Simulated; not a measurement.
Al, simple cubic: geometry optimisation

Theory: DFT, PBEsol, plane waves (420 eV) with PAW, scalar-relativistic. The PAW files were generated under PBE, with cores re-solved for the functional.

k-point mesh 12×12×12, Fermi-Dirac smearing 0.1 eV, no spin polarisation. Cell and atoms relax.

Starting structure:

```yaml
crystal:
  lattice:
    - [2.6173666896, 0.0, 0.0]
    - [0.0, 2.6173666896, 0.0]
    - [0.0, 0.0, 2.6173666896]
  atoms:
    - { symbol: Al, position: [0.0, 0.0, 0.0] }
hamiltonian:
  xc: pbesol
  pseudopotentials:
    kind: paw
    paw:
      Al: "pseudopotentials/Al.paw"
basis:
  ecutwfc: 420
  fft_grid_basis: typed
kpoints:
  mp_grid: { grid: [12, 12, 12], shift: [0, 0, 0] }
magnetization:
  spin_polarized: false
scf:
  occupations: { method: fermi_dirac, width: 0.1 }
relax:
  max_steps: 60
  f_tol: 0.01
  cell: {}
```

Task: What cell does the relaxation end in?

Result: Pm-3m with a = 2.701 Å; 19.70 Å³ per atom against 17.93 at the start (9.9 %).

Task: How much energy does the relaxation gain?

Result: 35.2 meV per atom.

Timing: the PBEsol relaxation behind this took 2.5 s (wall time) on 2 threads (processor not recorded). The program was a development build.
